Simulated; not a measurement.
## Structure optimisation: cobalt, bcc

The calculation used DFT, BLYP, plane waves (420 eV) with PAW, scalar-relativistic. (PAW data from PBE, frozen cores regenerated.)

k-point mesh 16×16×16, Fermi-Dirac smearing 0.1 eV, no spin polarisation. Cell and atoms relax.

Starting structure:

```yaml
crystal:
  lattice:
    - [-1.4041371717, 1.4041371717, 1.4041371717]
    - [1.4041371717, -1.4041371717, 1.4041371717]
    - [1.4041371717, 1.4041371717, -1.4041371717]
  atoms:
    - { symbol: Co, position: [0.0, 0.0, 0.0] }
hamiltonian:
  xc: blyp
  pseudopotentials:
    kind: paw
    paw:
      Co: "pseudopotentials/Co.paw"
basis:
  ecutwfc: 420
  fft_grid_basis: typed
kpoints:
  mp_grid: { grid: [16, 16, 16], shift: [0, 0, 0] }
magnetization:
  spin_polarized: false
scf:
  occupations: { method: fermi_dirac, width: 0.1 }
relax:
  max_steps: 60
  f_tol: 0.01
  cell: {}
output:
  write_density: true
  write_potential: true
  elf: true
  volumetric_format: npy
```

**Question.** What cell does the relaxation end in?

**Answer.** Im-3m with a = 2.807 Å; 11.06 Å³ per atom against 11.07 at the start (-0.1 %).

**Question.** How much energy does the relaxation gain?

**Answer.** 0.0 meV per atom.

Path of the relaxation (the plane waves are chosen anew near the end, which can shift the energy a little):

```csv
step,E − E(final) (meV/atom),V (Å³/atom),P (GPa),max force (eV/Å)
0,0.01,11.074,-0.18,0.000
1,0.00,11.068,-0.08,0.000
2,-0.01,11.064,0.00,0.000
3,0.00,11.064,0.00,0.000
```

Spin polarisation is off here; a magnetic state may lie lower.

Run time: the BLYP relaxation behind this took 3.6 s (wall time) on 2 threads (processor not recorded). The program was a development build.
